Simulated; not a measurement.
# H-SiSi-F chair bilayer (AA) in a perpendicular field, part 2 of 3

Aim: how the H-SiSi-F chair bilayer (AA) screens a field along its normal, and what the field does to its bands. A positive field points along +c.

Plane-wave DFT, RPBE-D3(BJ), built-in PAW (the session's first sound run).

So far. Step 2 (Relaxation): The lattice constant a goes from 3.663 to 3.833 Å.

## 3. Atoms held, field 0

A sawtooth potential applies the field, turning back in the middle of the vacuum. With the dipole correction the typed value is the field outside the slab. The induced dipole is small, so the SCF threshold is tight.

The cell differs from the one that the last finished run ended in (c 44.160 → 27.595 Å).

input.yaml reads:

```yaml
crystal:
  lattice:
    - [3.8330795853, 0.0, 0.0]
    - [-1.9165397926, 3.3195442956, 0.0]
    - [0.0, 0.0, 27.5954453435]
  atoms:
    - { symbol: F, position: [0.6666666667, 0.3333333333, 0.3261407775] }
    - { symbol: Si, position: [0.6666666667, 0.3333333333, 0.38512468] }
    - { symbol: Si, position: [0.3333333333, 0.6666666667, 0.4114256119] }
    - { symbol: H, position: [0.3333333333, 0.6666666667, 0.4656671697] }
    - { symbol: F, position: [0.6666666667, 0.3333333333, 0.5343170321] }
    - { symbol: Si, position: [0.6666666667, 0.3333333333, 0.5933376208] }
    - { symbol: Si, position: [0.3333333333, 0.6666666667, 0.6194154589] }
    - { symbol: H, position: [0.3333333333, 0.6666666667, 0.6738592225] }
kpoints:
  mp_grid: { grid: [18, 18, 1] }
  band_path:
    path: [[0, 0, 0], [0.5, 0, 0], [0.33333333, 0.33333333, 0], [0, 0, 0]]
    npoints: 16
hamiltonian:
  xc: rpbe
  dispersion: d3bj
scf:
  occupations: { method: fermi_dirac, width: 0.02585 }
  convergence: { dr2_threshold: 1.0e-10 }
efield:
  axis: 3
  dipole_correction: true
  ramp_position: 0.97
  ramp_width: 0.06
  amplitude: 0
output:
  dos: { projected: true, e_range: [-6, 5] }
  bader: true
  write_potential: true
  write_density: true
  volumetric_format: npy
  elf: true
```

Launch:

```
$ dft run input.yaml --threads 2 --pin off --max-ram 3072MiB --backend cpu --events-out ev --progress --plain --runs-dir out
```

Numbers of over 12 decimals in the logs are rounded to 6 here.

The program printed:

```text
[...]
Crystal: 8 atoms, lattice volume = 351.127 Å³
Basis set: ecut = 420 eV, 6837 PW (Γ)
Bands: 24, of which v1, the nominal top of the filled ones, is band 16 counted from 1 (15 counted from 0)
Symmetry: 6 space group operations
[...]
k-points: 37 of 324 (time reversal used)
[...]
SCF iter   1: F=—  HF=-4213.586749 eV  |F-HF|=—  |Δ(HF+E_count)|=         —  Δρ=2.65e-3  dr2=7.12e-2  ethr=1.77e-3  p=0.169 e·Å  D=8.72e-2 V/Å  ΔV_dip=-2.41 eV  dr2_dipole=1.11e-2  V_vac-E_F(+/−)=3.39/5.79 eV  ⟨swp⟩=9.4  Hψ=6134  notcnv=0  defer=5
efield: sawtooth ramp at fractional position 0.9700 (set: `efield.ramp_position`, or a place that a band, a saddle search or an elastic batch's reference lends), width 0.0600; the density the first Hamiltonian is built on has a dipole p = 0.169 e·Å; the dipole correction subtracts the counter field D = 8.72e-2 V/Å, which shifts the + side's vacuum level by -2.41 eV against the − side's; the planar-averaged density in the ramp window peaks in size at 4.4e-6 e/Å³
[...]
SCF iter   2: F=—  HF=-4213.560385 eV  |F-HF|=—  |Δ(HF+E_count)|=   2.64e-2  Δρ=2.46e-3  dr2=3.87e-2  ethr=2.23e-4  p=0.273 e·Å  D=1.41e-1 V/Å  ΔV_dip=-3.88 eV  dr2_dipole=6.33e-3  V_vac-E_F(+/−)=2.85/6.73 eV  ⟨swp⟩=3.2  Hψ=1959  notcnv=1  defer=110
[...]
SCF iter  12: F=-4213.555758 eV  HF=-4213.555758 eV  |F-HF|=6.64e-11  |Δ(HF+E_count)|=  5.26e-10  Δρ=6.60e-8  dr2=1.24e-11  ethr=1.00e-12  p=0.267 e·Å  D=1.37e-1 V/Å  ΔV_dip=-3.79 eV  dr2_dipole=2.29e-13  V_vac-E_F(+/−)=2.93/6.72 eV  ⟨swp⟩=12.6  Hψ=3995  notcnv=0
SCF 1 converged in 12 iterations: F = -4213.555758 eV  dr2 = 1.24e-11
[...]
NSCF: frozen V_eff on 49 k-points
efield: sawtooth ramp at fractional position 0.9700 (kept from the solve that this one continues, or follows in the run), width 0.0600; the density the first Hamiltonian is built on has a dipole p = 0.267 e·Å; the dipole correction subtracts the counter field D = 1.37e-1 V/Å, which shifts the + side's vacuum level by -3.79 eV against the − side's; the planar-averaged density in the ramp window peaks in size at 2.8e-6 e/Å³
[...]
SCF converged after 12 iterations
Free energy (F): -4213.555758 eV
[...]
Internal energy: -4213.555179 eV  (E = F + TS)
E sigma→0 (E₀):  -4213.555468 eV
Entropy (-TS):   -0.000579 eV (-0.072 meV/atom)
Fermi energy:    -1.505508 eV
Dipole field:    D = 0.137436 V/Å  (p = 0.266688 e·Å, saw-weighted, corrected)
Work function:   Φ+ = 2.9300 eV   Φ− = 6.7225 eV
Levels:          The Fermi level and band energies are counted from a zero that moves with the ramp; work functions are not
[...]
--- Band table (eV; the first three rows and the last of 37) ---
  k-point 0: bands = [... 12 lower, -3.3154, -3.3154, -1.5909, -1.5126, -1.5126, 0.2032, 0.4747, 0.5845, ... 4 higher]
  k-point 1: bands = [... 12 lower, -3.6166, -3.3844, -1.8131, -1.5816, -1.4183, 0.3756, 0.4756, 0.6513, ... 4 higher]
  k-point 2: bands = [... 12 lower, -4.2516, -3.5630, -2.4455, -1.7602, -1.1488, 0.3483, 0.6607, 0.9357, ... 4 higher]
  k-point 36: bands = [... 12 lower, -6.3552, -6.1369, -4.5465, -4.3377, 0.3563, 1.5014, 2.0824, 2.2584, ... 4 higher]
--- Bader charges: 8 sites ---
  site symbol  charge [e]  shift [e]
     0      F     -0.8456     0.0022
     1     Si      0.8199     0.0126
     2     Si      0.6711     0.0187
     3      H     -0.6277     0.0039
     4      F     -0.8571     0.0022
     5     Si      0.8138     0.0129
     6     Si      0.6636     0.0186
     7      H     -0.6381     0.0034
  estimated error of the sums over rays = 6.1e-4 e
```

Wall time 73 s (2 threads of Intel Xeon 6975P-C (Granite Rapids), shared host); peak memory 0.75 GiB; 2.3 min of CPU time.

In the SCF lines HF is the Harris–Foulkes energy and dr2 the Hartree energy of the density residual, in eV; the loop may stop once dr2 is under the threshold and the program's other checks hold. Hψ counts applications of the Hamiltonian.

This step gave:

* energy at zero smearing: -4213.5555 eV
* work function, upper face: 2.930 eV
* work function, lower face: 6.723 eV
* dipole along the normal: 0.2667 e·Å
* step between the vacuum levels: -3.793 eV

Running mean over a fixed 2.7 Å (it still follows the layers) of the planar mean; the ramp of the sawtooth is left out. Electron's electrostatic potential energy less the Fermi level against z:

```
z (Å)  electron's electrostatic potential energy less the Fermi level (eV)
    4                                                                 6.72
    5                                                                 6.72
    6                                                                 6.72
    7                                                                 6.63
    8                                                                 4.89
    9                                                                 1.99
   10                                                                -3.97
   11                                                                -5.68
   12                                                                -3.25
   13                                                                 1.91
   14                                                                 1.90
   15                                                                -1.32
   16                                                                -6.76
   17                                                                -7.33
   18                                                                -3.60
   19                                                                 1.33
   20                                                                 2.60
   21                                                                 2.92
   22                                                                 2.93
   23                                                                 2.93
   24                                                                 2.93
```

The density of states has structure finer than the step of the table below, so its rows give means over 0.2 eV, whole bins alone (the curve runs from -6 to 1.99 eV). Peaks (eV: height): -5.89: 14.2, -5.37: 5.56, -4.79: 20.3, -4.07: 12.6, -2.99: 12.7, 1.80: 5.39.

Table of density of states by energy, zero at the Fermi level; means over each step:

```
energy (eV)  density of states (states/eV a cell)
       -5.8                                  1.55
       -5.6                                     0
       -5.4                                  4.15
       -5.2                                  4.48
       -5.0                                  7.93
       -4.8                                  11.9
       -4.6                                  3.72
       -4.4                                  2.53
       -4.2                                  3.06
       -4.0                                  3.19
       -3.8                                  1.05
       -3.6                                  1.06
       -3.4                                  1.14
       -3.2                                  1.59
       -3.0                                  6.06
       -2.8                                  3.11
       -2.6                                  2.02
       -2.4                                  1.68
       -2.2                                  1.52
       -2.0                                  1.44
       -1.8                                  1.18
       -1.6                                  1.15
       -1.4                                  1.59
       -1.2                                  1.08
       -1.0                                 0.842
       -0.8                                 0.684
       -0.6                                 0.580
       -0.4                                 0.511
       -0.2                                 0.438
        0.0                                 0.242
        0.2                                 0.468
        0.4                                  1.50
        0.6                                  1.89
        0.8                                  1.15
        1.0                                  1.04
        1.2                                 0.951
        1.4                                  1.61
        1.6                                  2.40
        1.8                                  3.59
```

Projected DOS per atom over height of the atomic layer and energy from the Fermi level. Layers: F Si Si H F Si Si H from below.

Ten even steps from '0' (0.00 states/eV) to '9' (4.63 states/eV), each cell a mean:
```
00000210
00000200
00000100
00000100
00000100
00000000
00000000
00000000
00100000
01100000
00100000
00100000
00100000
11310010
00000110
00000010
00100010
00000010
71101131
91100000
31000000
00000010
```
Columns: height of the atomic layer (Å) from 9 to 18.6 (not evenly spaced); rows upwards: energy from the Fermi level (eV) from -5.96 to 1.96.

The electronic bands at the labelled points (eV, zero at the Fermi level):

```
  point  band 13  band 14  band 15  band 16  band 17  band 18  band 19  band 20
      Γ    -1.81    -1.81    -0.09    -0.01    -0.01     1.71     1.98     2.09
halfway    -4.13    -2.64    -2.51    -0.84     0.50     1.76     2.30     2.93
      M    -4.80    -3.16    -3.02    -1.36     0.21     1.40     2.01     3.26
halfway    -4.78    -4.12    -2.98    -2.31     1.51     2.01     3.37     3.46
      K    -4.85    -4.63    -3.04    -2.83     1.86     3.01     3.59     3.76
halfway    -4.20    -3.35    -2.63    -1.54     1.19     2.38     2.97     3.01
      Γ    -1.81    -1.81    -0.09    -0.01    -0.01     1.71     1.98     2.09
```

ELF in the ca plane at fractional y = 0.333, with atoms of F and Si within 0.2 Å of it. It is the smooth field of the valence electrons, not physical close to the nuclei.

Ten even steps from '0' (0.00) to '9' (0.89), each cell a mean:
```
00000000000256532599963100014642269996211100
00000000001589874368862000058986336875200000
00000000002688786233441000279778513343100000
00000000002697686233331000279778613343100000
00000000001589874257752000158987425775100000
00000000001356632599963100025653269986210100
00000000000012101689863231001110269985323431
00000000000000001467643465100000157764346764
00000000000000001467643465100000156764357774
00000000000011101589863232000100268985334442
```
Columns run along c (16.0 Å, from fractional 0.15 to 0.73 of the cell), rows up along a (3.8 Å). Atoms in or near the plane, at fractional coordinates: F at (0.33, 0.67), Si at (0.39, 0.67), F at (0.53, 0.67), Si at (0.59, 0.67).

Valence density in the ca plane at fractional y = 0.333, with atoms of F and Si within 0.2 Å of it. It is the smooth field of the valence electrons, not physical close to the nuclei.

Values in units of 1e0 e/Å³, 6 rows by 16 columns, each cell a mean:
```
0.0 0.0 0.0 0.0 0.0 0.0 0.2 0.6 0.3 0.4 0.1 0.0 0.3 0.5 0.3 0.3
0.0 0.0 0.0 0.0 0.0 0.0 1.2 6.1 0.4 0.3 0.1 0.0 3.2 4.3 0.2 0.2
0.0 0.0 0.0 0.0 0.0 0.0 0.8 4.0 0.4 0.3 0.1 0.0 2.1 2.9 0.3 0.3
0.0 0.0 0.0 0.0 0.0 0.0 0.1 0.2 0.2 0.3 0.1 0.0 0.1 0.2 0.3 0.3
0.0 0.0 0.0 0.0 0.0 0.0 0.0 0.0 0.1 0.2 0.1 0.0 0.0 0.0 0.2 0.2
0.0 0.0 0.0 0.0 0.0 0.0 0.0 0.0 0.1 0.3 0.1 0.0 0.0 0.0 0.2 0.2
```
Columns run along c (16.0 Å, from fractional 0.07 to 0.65 of the cell), rows up along a (3.8 Å). Atoms in or near the plane, at fractional coordinates: F at (0.33, 0.67), Si at (0.39, 0.67), F at (0.53, 0.67), Si at (0.59, 0.67).

Electrostatic potential energy in the ca plane at fractional y = 0.333, with atoms of F and Si within 0.2 Å of it. With pseudopotentials it is smooth inside the atoms' cores, unlike the true potential.

Ten even steps from '0' (-50 eV) to '9' (4 eV), each cell a mean:
```
99999999999999998777889999999998877788999999
99999999999996576313689999998567621478999999
99999999999951034000489999993004300058999999
99999999999941034000479999993003200048999999
99999999999985476212689999997447511368999999
99999999999999998767889999999998866788999999
99999999999999999888889999999999888888999999
99999999999999999988889999999999988888899999
99999999999999999988888999999999988888899999
99999999999999999888889999999999888888999999
```
Columns run along c (16.0 Å, from fractional 0.15 to 0.73 of the cell; values clipped at the 3rd and 97th percentile), rows up along a (3.8 Å). Atoms in or near the plane, at fractional coordinates: F at (0.33, 0.67), Si at (0.39, 0.67), F at (0.53, 0.67), Si at (0.59, 0.67).

The work function of the upper face is 2.93 eV.

## 4. Single point, field 0.1 V/Å

input.yaml: that of step 3 with these lines changed.

```diff
@@ -30,6 +30,4 @@
   ramp_width: 0.06
-  amplitude: 0
+  amplitude: 0.1
 output:
-  dos: { projected: true, e_range: [-6, 5] }
-  bader: true
   write_potential: true
@@ -37,2 +35 @@
   volumetric_format: npy
-  elf: true
```

The program printed:

```text
[...]
Crystal: 8 atoms, lattice volume = 351.127 Å³
Basis set: ecut = 420 eV, 6837 PW (Γ)
Bands: 24, of which v1, the nominal top of the filled ones, is band 16 counted from 1 (15 counted from 0)
Symmetry: 6 space group operations
[...]
k-points: 37 of 324 (time reversal used)
[...]
k-point 0: bands = [... 12 lower, -3.2535, -3.2535, -1.5550, -1.5550, -1.5265, 0.1558, 0.6475, 0.6475, ... 4 higher]
  k-point 1: bands = [... 12 lower, -3.5546, -3.3224, -1.8556, -1.6240, -1.3532, 0.3304, 0.5808, 0.7866, ... 4 higher]
  k-point 2: bands = [... 12 lower, -4.1895, -3.5011, -2.4888, -1.8029, -1.0824, 0.4368, 0.6160, 1.1343, ... 4 higher]
  k-point 36: bands = [... 12 lower, -6.2966, -6.0647, -4.5992, -4.3827, 0.4290, 1.5850, 2.1660, 2.2147, ... 4 higher]
[key lines of the parts left out:]
SCF converged after 14 iterations
Free energy (F): -4213.585321 eV
Fermi energy:    -1.522043 eV
Dipole field:    D = 0.167309 V/Å  (p = 0.324655 e·Å, saw-weighted, corrected)
```

The job ended after 18 s (2 threads; peak memory 0.74 GiB).

The dipole is 0.325 e·Å, 0.0580 e·Å from its value without field.

## 5. Atoms held, field -0.1 V/Å

input.yaml: that of step 4 with these lines changed.

```diff
@@ -30,3 +30,3 @@
   ramp_width: 0.06
-  amplitude: 0.1
+  amplitude: -0.1
 output:
```

The program printed:

```text
[...]
Crystal: 8 atoms, lattice volume = 351.127 Å³
Basis set: ecut = 420 eV, 6837 PW (Γ)
Bands: 24, of which v1, the nominal top of the filled ones, is band 16 counted from 1 (15 counted from 0)
Symmetry: 6 space group operations
[...]
k-points: 37 of 324 (time reversal used)
[...]
k-point 0: bands = [... 12 lower, -3.3581, -3.3581, -1.6377, -1.4921, -1.4921, 0.2231, 0.2755, 0.5408, ... 4 higher]
  k-point 1: bands = [... 12 lower, -3.6594, -3.4271, -1.7923, -1.5609, -1.4660, 0.3063, 0.4129, 0.5528, ... 4 higher]
  k-point 2: bands = [... 12 lower, -4.2945, -3.6057, -2.4239, -1.7393, -1.1984, 0.2554, 0.6828, 0.7484, ... 4 higher]
  k-point 36: bands = [... 12 lower, -6.3962, -6.1904, -4.5148, -4.3108, 0.3012, 1.4358, 2.0152, 2.2833, ... 4 higher]
[key lines of the parts left out:]
SCF converged after 15 iterations
Free energy (F): -4213.532111 eV
Fermi energy:    -1.508091 eV
Dipole field:    D = 0.105979 V/Å  (p = 0.205647 e·Å, saw-weighted, corrected)
```

The job ended after 20 s (2 threads; peak memory 0.74 GiB; 39 s of CPU time).

The dipole is 0.206 e·Å, -0.0610 e·Å from its value without field.

## 6. Atoms held, field 0.2 V/Å

input.yaml: that of step 5 with these lines changed.

```diff
@@ -30,3 +30,3 @@
   ramp_width: 0.06
-  amplitude: -0.1
+  amplitude: 0.2
 output:
```

The program printed:

```text
[...]
Crystal: 8 atoms, lattice volume = 351.127 Å³
Basis set: ecut = 420 eV, 6837 PW (Γ)
Bands: 24, of which v1, the nominal top of the filled ones, is band 16 counted from 1 (15 counted from 0)
Symmetry: 6 space group operations
[...]
k-points: 37 of 324 (time reversal used)
[...]
k-point 0: bands = [... 12 lower, -3.1794, -3.1794, -1.6112, -1.6112, -1.4512, 0.0947, 0.7225, 0.7225, ... 4 higher]
  k-point 1: bands = [... 12 lower, -3.4805, -3.2483, -1.9120, -1.6803, -1.2774, 0.2695, 0.6714, 0.8616, ... 4 higher]
  k-point 2: bands = [... 12 lower, -4.1155, -3.4271, -2.5457, -1.8594, -1.0056, 0.5038, 0.5813, 1.2486, ... 4 higher]
  k-point 36: bands = [... 12 lower, -6.2269, -5.9806, -4.6652, -4.4389, 0.5127, 1.6797, 2.1592, 2.2594, ... 4 higher]
[key lines of the parts left out:]
SCF converged after 14 iterations
Free energy (F): -4213.620639 eV
Fermi energy:    -1.519273 eV
Dipole field:    D = 0.196188 V/Å  (p = 0.380692 e·Å, saw-weighted, corrected)
```

It took 19 s on 2 threads; peak memory 0.73 GiB; 36 s of CPU time.

The dipole is 0.381 e·Å, 0.114 e·Å from its value without field, and the gap 0.160 eV.

## 7. Single point, field -0.2 V/Å

input.yaml: that of step 6 with these lines changed.

```diff
@@ -30,3 +30,3 @@
   ramp_width: 0.06
-  amplitude: 0.2
+  amplitude: -0.2
 output:
```

The program printed:

```text
[...]
Crystal: 8 atoms, lattice volume = 351.127 Å³
Basis set: ecut = 420 eV, 6837 PW (Γ)
Bands: 24, of which v1, the nominal top of the filled ones, is band 16 counted from 1 (15 counted from 0)
Symmetry: 6 space group operations
[...]
k-points: 37 of 324 (time reversal used)
[...]
k-point 0: bands = [... 12 lower, -3.3888, -3.3888, -1.6737, -1.4861, -1.4861, 0.0264, 0.2477, 0.5090, ... 4 higher]
  k-point 1: bands = [... 12 lower, -3.6902, -3.4577, -1.7860, -1.5548, -1.5034, 0.0841, 0.4227, 0.4970, ... 4 higher]
  k-point 2: bands = [... 12 lower, -4.3255, -3.6364, -2.4167, -1.7329, -1.2380, 0.1247, 0.5454, 0.7067, ... 4 higher]
  k-point 36: bands = [... 12 lower, -6.4262, -6.2316, -4.4969, -4.2960, 0.2572, 1.3812, 1.9577, 2.2956, ... 4 higher]
[key lines of the parts left out:]
SCF converged after 14 iterations
Free energy (F): -4213.514691 eV
Fermi energy:    -1.522564 eV
Dipole field:    D = 0.073463 V/Å  (p = 0.142552 e·Å, saw-weighted, corrected)
```

The job ended after 21 s (2 threads; peak memory 0.72 GiB).

The dipole is 0.143 e·Å, -0.124 e·Å from its value without field.

## 8. Single point, field 0.35 V/Å

input.yaml: that of step 7 with these lines changed.

```diff
@@ -30,4 +30,6 @@
   ramp_width: 0.06
-  amplitude: -0.2
+  amplitude: 0.35
 output:
+  dos: { projected: true, e_range: [-6, 5] }
+  bader: true
   write_potential: true
@@ -35 +37,2 @@
   volumetric_format: npy
+  elf: true
```

The program printed:

```text
[...]
Crystal: 8 atoms, lattice volume = 351.127 Å³
Basis set: ecut = 420 eV, 6837 PW (Γ)
Bands: 24, of which v1, the nominal top of the filled ones, is band 16 counted from 1 (15 counted from 0)
Symmetry: 6 space group operations
[...]
k-points: 37 of 324 (time reversal used)
[...]
--- Bader charges: 8 sites ---
  site symbol  charge [e]  shift [e]
     0      F     -0.8539     0.0022
     1     Si      0.7846     0.0164
     2     Si      0.6973     0.0225
     3      H     -0.6192     0.0039
     4      F     -0.8613     0.0022
     5     Si      0.7837     0.0168
     6     Si      0.6931     0.0225
     7      H     -0.6243     0.0035
  estimated error of the sums over rays = 5.6e-4 e
[key lines of the parts left out:]
SCF converged after 15 iterations
Free energy (F): -4213.683395 eV
Fermi energy:    -1.510458 eV
Dipole field:    D = 0.234681 V/Å  (p = 0.455386 e·Å, saw-weighted, corrected)
```

Run time: 71 s. Hardware: 2 threads; peak memory 0.73 GiB; 2.3 min of CPU time.

The dipole is 0.455 e·Å, 0.189 e·Å from its value without field, and the gap 0.483 eV.

(Part 2 of 3 ends here.)

[Logs are printed without paths, hosts, clocks, repeated set-up lines and the standing remarks that a program may print on its own settings, such as how far it seeks lower states.]

[Hosts, paths, dates, database ids (printed as entryN), source tags and the programs' standing remarks are cut or masked in the printed files.]

[Maps of the electrostatic potential energy from the program leave out the sawtooth potential of an applied field or a dipole correction, so their vacuum need not be flat; planar profiles and work functions include it.]

[The density of states shown here was stored with 400 of the rows of the run's finer table, so its peaks can read low, often by over a quarter, or be missed, and its means over a window can be off by a tenth or more.]
